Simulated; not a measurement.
**Kick test of a cell of TaH3**

The cell was found from a proposed guess, not taken from experiment.

Computed with DFT PBE, scalar-relativistic, plane waves, PAW. Settings: cutoff 420 eV, Γ-centred mesh 6×6×10 on the computed 8-atom cell, Gaussian smearing of 0.10 eV; no spin polarisation.

The cell below (8 atoms, space group P6_3/m (No. 176)) is relaxed within its symmetry.

```xyz
8
Lattice="4.9666 0.0000 0.0000 -2.4833 4.3012 0.0000 0.0000 0.0000 2.8666" Properties=species:S:1:pos:R:3 pbc="T T T"
Ta    2.4833    1.4337    2.1499
Ta    0.0000    2.8675    0.7166
H     1.1160    1.2419    0.7166
H     3.3331    0.3456    0.7166
H     3.0008    2.7137    0.7166
H    -0.5175    1.5874    2.1499
H     1.3673    3.0593    2.1499
H    -0.8498    3.9556    2.1499
```

For the test it was strained at random (σ = 1.5 % a component), the atoms were moved at random (σ = 0.10 Å), and all was relaxed again on a coarse 8×6×6 mesh (in the run’s order of axes) with 0.20 eV smearing, with no symmetry imposed.

These runs have no spin–orbit coupling, which can matter for Ta.

Question: Does it come back?

Answer: It returns, within 1 meV/atom of the unmoved cell on that mesh and with the same symmetry when read at 0.1 Å (P-3 at 0.01 Å, so small strains and shifts remain). So it is stable against the distortions that fit this cell and that this random move excites. Modes that don't fit the cell aren't tested.

Wall time of the runs with 8 atoms in the input, where recorded: PBE single point, 2.2 s; PBE cell relaxation (2 runs), 18 s to 1.7 min each. They ran on one thread of Intel Xeon Platinum 8488C (Sapphire Rapids). Launch command: `dft run input.yaml --threads 1 --pin off --max-ram 2560MiB --backend cpu --events-out ev --progress --plain --runs-dir out`. This isn't a like-for-like benchmark. The hosts were shared, and the program was a development build.
